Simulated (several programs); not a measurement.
**Many methods on one cell: SiS₂ (3R-MoS2 type)**

SiS₂ built on the 3R-MoS2 prototype, relaxed with r2SCAN+rVV10 in the unnamed code, was computed with several methods. It is trigonal, R3m (No. 160); a = 3.227 Å, c = 18.030 Å in the conventional setting, 18.06 Å³ an atom. Around Si lie 6 S at 2.36 Å; around S lie 3 Si at 2.36 Å. (Calculated; spin-unpolarised; the phase may be known or hypothetical.)

```xyz
3
Lattice="1.6133 0.9314 6.0099 -1.6133 0.9314 6.0099 0.0000 -1.8628 6.0099" Properties=species:S:1:pos:R:3 pbc="T T T"
Si    0.0000    0.0000    0.0000
S     0.0000    0.0000    7.4578
S     0.0000    0.0000    4.5620
```

Gaps and times are for a single point on this cell; volume and bulk modulus come from each method's own relaxation or energy curve at fixed shape, which is too stiff where a cell has free coordinates or axes. Times are rough, from shared hosts (Arm Neoverse V1), and each method has its own mesh and cell size. A double dagger marks a value from a curve with shape and coordinates held. PM6 (MOPAC), PM7 (MOPAC), GFN1-xTB (tblite), GFN2-xTB (tblite) treat a cluster of cells at its zone centre, which samples few k points: where these miss a band edge, the gap comes out too large for that reason alone. Gaps from k meshes are read at a limited set of points (mesh, symmetry points, PBE's band edges), so each method's own least gap may be somewhat smaller. xTB and the PM methods were fitted mostly to molecules, and can miss a solid's gap by electronvolts. Minimal bases can be far off for gaps. Times of the plane-wave ladder aren't listed, since it ran on unlike processors and cards. Curves at held shape can't give the bulk modulus of a layered or molecular crystal, so none is listed. GLLB-SC's gap includes the derivative discontinuity. d marks a direct gap, i an indirect one (no mark: not told apart), a dash a value that wasn't computed or didn't pass its checks.

```
                              method              kind      gap (eV)  own volume (Å³/atom)  bulk modulus (GPa)  atoms computed  processor time
                          PBE-D3(BJ)         semilocal             –                 17.27                   –               3               –
                        r2SCAN+rVV10         semilocal             –                 18.06                   –               3               –
                              PBE-D4         semilocal             –                 17.32                   –               3               –
light PBE (260 eV and a coarse mesh)  light plane-wave        0.07 i                18.82‡                   –               3           1.1 s
                   GFN1-xTB (tblite)     tight binding          3.43                18.17‡                   –         cluster               –
              PBE/single zeta (GPAW)       small basis        0.22 i                     –                   –               3               –
                   GFN2-xTB (tblite)     tight binding          2.12                17.73‡                   –         cluster               –
                                 PBE         semilocal        0.09 i                     –                   –               3               –
                      PBE/SZV (CP2K)       small basis        1.28 i                     –                   –               3               –
                                 LDA         semilocal  overlap 0.05                     –                   –               3               –
                     PBE/DZVP (CP2K)       small basis        0.08 i                18.58‡                   –               3               –
                              r2SCAN         semilocal        0.35 i                     –                   –               3               –
                         PM7 (MOPAC)    semi-empirical          4.90                18.05‡                   –         cluster               –
                         PM6 (MOPAC)    semi-empirical          5.17                     –                   –         cluster               –
                      GLLB-SC (GPAW)   model potential          0.67                     –                   –               3               –
                                PBE0            hybrid        1.47 i                     –                   –               3               –
                               HSE06            hybrid        0.77 i                     –                   –               3               –
```

Against HSE06 (0.77 eV) and with closed or daggered gaps left aside, the nearest gap at the points sampled is that of GLLB-SC (GPAW) (-0.10 eV) and the farthest that of PM6 (MOPAC) (+4.40 eV). HSE06 is only a yardstick of convenience, and nearness to it can be luck.
